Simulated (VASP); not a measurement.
The system is TiBr3.

```xyz
8
Lattice="7.4436 0.0000 0.0000 -3.7218 6.4463 0.0000 0.0000 0.0000 5.9821" Properties=species:S:1:pos:R:3 pbc="T T T"
Ti    0.0000    0.0000    0.0000
Ti    0.0000    0.0000    2.9911
Br    2.6749    4.6330    1.4955
Br    5.3498    0.0000    4.4866
Br   -2.6749    4.6330    4.4866
Br   -1.0469    1.8133    1.4955
Br    2.0938    0.0000    1.4955
Br    1.0469    1.8133    4.4866
```

The cell was built by a generator and needn't be a form met in nature.

Base run:

| Quantity | Value |
| --- | --- |
| Program | VASP 6.6.1 |
| Functional | PBE |
| Potentials or basis | VASP PAW PBE potentials, release 64 (Ti_sv, Br) |
| Cutoff | 520 eV |
| k mesh | 6 × 6 × 6 |
| Occupations | gaussian, width 0.1 eV |
| Spin | no spin polarisation |

Its results: band gap on the k mesh none (metal or under the smearing width); pressure 0.0 GPa.

Question: The run is repeated on the same cell with these changes: spin from no spin polarisation to collinear spin, ferromagnetic start; further incar settings from ALGO = Normal; EDIFF = 1e-06; NBANDS = 43 to ALGO = Normal; EDIFF = 1e-06; NBANDS = 47. What comes out?

Answer: Band gap on the k mesh none (metal or under the smearing width); pressure 0.0 GPa; net moment 0.33 μB per cell; site moments Ti +0.15; Br -0.00 μB.

Caveats: semilocal functionals often make such compounds metallic where correlation or magnetic order opens a gap, which also shifts bond lengths.

Cost: of two timed runs behind this (PBE single point; inputs of 8 atoms), the shorter needed 1.8 min of wall time and the longer 4 min, on 4 MPI ranks of Intel Xeon Platinum 8259CL (Skylake/Cascade Lake). Launch command: `mpirun -np 4 vasp_std > vasp.out`. The hosts were shared with other jobs.
